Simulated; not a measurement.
# Rb, simple cubic: geometry optimisation

Theory: DFT, BLYP, plane waves (420 eV) with PAW, scalar-relativistic. The PAW files were generated under PBE, with cores re-solved for the functional.

k-point mesh 7×7×7, Fermi-Dirac smearing 0.1 eV, no spin polarisation. Cell and atoms relax.

Starting structure:

```yaml
crystal:
  lattice:
    - [4.54801, 0.00000, 0.00000]
    - [0.00000, 4.54801, 0.00000]
    - [0.00000, 0.00000, 4.54801]
  atoms:
    - { symbol: Rb, position: [0.00000, 0.00000, 0.00000] }
```

Question: What cell does the relaxation end in?

Answer: Pm-3m with a = 4.785 Å; 109.53 Å³ per atom against 94.07 at the start (16.4 %).

Question: How much energy does the relaxation gain?

Answer: 14.2 meV per atom.

Run time: the BLYP relaxation behind this took 2.2 s on 2 threads of Intel Xeon Platinum 8559C (Emerald Rapids). The host was shared with other jobs. The program was a development build.
